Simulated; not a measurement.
## Relaxing MoC in the rocksalt type

First guess:

```
CELL_PARAMETERS angstrom
0.00000 2.23228 2.23228
2.23228 0.00000 2.23228
2.23228 2.23228 0.00000
ATOMIC_POSITIONS crystal
Mo 0.00000 0.00000 0.00000
C 0.50000 0.50000 0.50000
```

These are results of DFT, PBE, PAW with the program's default frozen-core files, scalar-relativistic, not measurements.

Cell and atoms relax within the symmetry of the start on a 16×16×16 k mesh with 0.08 eV Fermi–Dirac smearing.

The start is built from a prototype, known or not as a phase of this compound; the cutoff is 420 eV.

Task: What is the pressure of the first guess?

Result: -18.95 GPa.

Task: What does it relax to?

Result: a = 4.368 Å, b = 4.368 Å, c = 4.368 Å, α = 90.00°, β = 90.00°, γ = 90.00° (conventional cell), 10.42 Å³ per atom:
```cif
data_structure
_symmetry_space_group_name_H-M 'Fm-3m'
_symmetry_Int_Tables_number 225
_cell_length_a 4.3679
_cell_length_b 4.3679
_cell_length_c 4.3679
_cell_angle_alpha 90.000
_cell_angle_beta 90.000
_cell_angle_gamma 90.000
_cell_volume 83.33
loop_
_atom_site_label
_atom_site_type_symbol
_atom_site_symmetry_multiplicity
_atom_site_Wyckoff_symbol
_atom_site_fract_x
_atom_site_fract_y
_atom_site_fract_z
_atom_site_occupancy
Mo1 Mo 4 a 0.00000 0.00000 0.00000 1
C1 C 4 b 0.50000 0.00000 0.00000 1
```

Task: How much energy does the relaxation release?

Result: 44 meV/atom.

Timing: the run behind this (2 atoms in its input) took 17 s of wall time on one thread (processor not recorded). The program was a development build.
